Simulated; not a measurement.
The computed numbers are results of PBE, scalar-relativistic (no spin polarisation) in a plane-wave PAW code at 420 eV, Γ-centred 6×6×10 mesh, 0.05 eV Gaussian smearing. The datasets are the program's generated set soft_2.

The calculation on XTe, where X is one element, gave:

```
Space group                                           : P4/mmm (No. 123)
Conventional cell                                     : a = 3.734 Å, b = 3.734 Å, c = 3.721 Å, α = 90.00°, β = 90.00°, γ = 90.00°
Volume                                                : 25.95 Å³/atom
Band gap                                              : zero (metallic)
Density of states at the Fermi level                  : 1.6 states/(eV·atom)
Bader charges                                         : X 1.36; Te -1.36 e
f electrons (orthogonalised atomic orbitals)          : X 14.00
Formation energy from the elements (0 K, uncorrected) : -0.95 eV/atom
Bulk modulus (Birch–Murnaghan)                        : 66 GPa
```

Sites: X on 1d, Te on 1a.

Which element is X?
A. Tm
B. Lu
C. Hf
D. Yb

B. X is Lu, so the compound is LuTe.

The start was a prototype's sites filled with these elements. The Crystallography Open Database lists the compound in space group Fm-3m (rock salt), so this is a trial structure.

Spin–orbit coupling, which matters for such heavy elements, is left out.

Wall time of the runs with 4 atoms in the input, where recorded: PBE fixed-volume relaxation (7 runs), 25 to 34 s each; PBE single point, 61 s. They ran on 2 threads of Arm Neoverse V2. Each time covers all that its run computed. The hosts were shared, so the times are rough. The program was a development build.
